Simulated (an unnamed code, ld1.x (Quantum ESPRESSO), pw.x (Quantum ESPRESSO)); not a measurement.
# nitrogen: does the PAW potential hold in the solid?

N, PAW, made with ld1.x (Quantum ESPRESSO) 7.5 (PBE, scalar-relativistic). Core [He], reference 2s2 2p1 (charge +2). Waves: 2s (bound): rcut 0.90, rcutus 1.15 bohr; 2s channel at -2.45 Ry: rcut 0.90, rcutus 1.15 bohr; 2p (bound): rcut 2.10, rcutus 2.35 bohr; 2p channel at 0.8 Ry: rcut 2.10, rcutus 2.35 bohr; 3d channel at 0.05 Ry: rcut 1.70, rcutus 2.10 bohr; 3d channel at 1.55 Ry: rcut 1.70, rcutus 2.10 bohr. Local part: all-electron potential smoothed inside 1.80 bohr (lloc = -2). Core correction: Bessel-smoothed model core, default radius (core density twice the valence density). Augmentation charge: BESSEL, radius 0.65 bohr.

Atomic tests: cutoffs needed: 15 Ry and 35 Ry (the cutoffs (Ry, on a coarse ladder) from which the occupation-weighted sum of valence levels, in a spherical-Bessel basis at the reference potential, stays within 10 and 1 mRy of its value at 400 Ry); ghost test: no extra level below or beside the all-electron valence levels (s, p, d, f tested) (spherical-Bessel basis up to 400 Ry, 20 bohr box); configuration tests: test run stopped at test 3 of 7 (negative rho).

Crystal test: bcc N in pw.x 7.5, no spin, 18³ k-points, Fermi–Dirac smearing 0.01 Ry, cutoffs 45/360 Ry. The reference is all-electron LAPW (unnamed code) with the same functional, mesh and smearing; V0 and B0 come from Birch–Murnaghan fits to the pressures at five volumes. Errors are pseudo minus all-electron; Δ is the rms difference of the E(V) curves that follow from these fits, minima aligned, over ±6 % about the mean V0. Mesh and smearing are coarse, so the numbers serve the comparison and aren't converged zero-temperature values; the lattice is a test structure that the element need not adopt. Spin polarisation is left out.

All-electron: a0 = 2.438 Å (V0 = 7.24 Å³/atom), B0 = 184.8 GPa.

**Question.** How far does the potential miss the all-electron equation of state?

**Answer.** mean pressure error (GPa): +76.91. The pressure does not cross zero within the volumes sampled, so no fit is given. The largest radius (2.35 bohr) exceeds half the bond length (2.00 bohr), so the spheres overlap, which is one possible source of error among others. This is a poor potential for the solid. Atomic configuration tests: test run stopped at test 3 of 7 (negative rho).

```csv
V (Å³/atom),P all-electron (GPa),P pseudo (GPa)
6.885,10.40,94.13
7.066,4.82,86.00
7.247,-0.09,78.00
7.428,-4.43,67.12
7.609,-8.24,61.75
```

**Question.** At the middle volume, how do free energy and pressure move when the wave cutoff is lowered (ecutrho held at 360 Ry)?

**Answer.**

| cutoff (Ry) | shift of F (meV/atom) | shift of P (GPa) |
| --- | --- | --- |
| 20 | +132.8 | +0.16 |
| 27 | +72.4 | -1.04 |
| 36 | +17.9 | -1.52 |

The run at the middle volume (195 k-points, 16 iterations) took about 16 s on one core of a shared host (Neoverse-V1, 32 threads, 247 GiB, load 21).
